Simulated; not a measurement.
## HgTe under strain: Electric field gradients

The cell is an entry of the Crystallography Open Database (COD), relaxed with PBE at fixed cell and then changed (z stretched by 2 %, ions relaxed).

```
Hg Te
1.0
     0.00000    2.92150    2.97993
     2.92150    0.00000    2.97993
     2.92150    2.92150    0.00000
Hg Te
1 1
Direct
  0.00000 0.00000 0.00000
  0.50000 0.50000 0.50000
```

Atom numbers follow the list; atoms alike are taken as one site, whose name carries the number of the first.

Level of theory: DFT, PBE, plane waves and PAW, scalar-relativistic, 420 eV cutoff, Γ-centred 14×14×14 k-points, Fermi–Dirac smearing 0.05 eV.

Conventions: |V_zz| ≥ |V_yy| ≥ |V_xx|, η = (V_xx − V_yy)/V_zz, C_Q = eQV_zz/h. Directions are in the Cartesian axes of the cell vectors above, for the atom listed; none is given where the gradient is under 0.02 or η is above 0.95.

```
site  first atom          first shell  V_zz (10²¹ V/m²)     η  direction of V_zz (x, y, z)
  Hg           1  6 Te at 2.92–2.98 Å              2.13  0.00               0.00 0.00 1.00
  Te           2  6 Hg at 2.92–2.98 Å             -4.67  0.00               0.00 0.00 1.00
```

An axis of threefold or higher order runs through Hg and Te, so V_zz lies along it and η is zero.

With no gap above 0.1 eV, as in a metal, the gradients can converge slowly in k. Spin–orbit coupling is left out, which by the program's warning shifts gradients at and beside heavy atoms such as Hg by some per cent, and by up to a factor of two. At this changed cell the PBE pressure is 9 GPa.

The relaxation (1 step) took 15 s of wall time (15 s of CPU time) and 0.63 GiB at its peak, on 1 thread of Intel Xeon Platinum 8375C CPU @ 2.90GHz (Ice Lake) (x86_64; 16 cores open to the job, memory cap 3.0 GiB, no GPU), a shared host with a load of 0.6 a core.
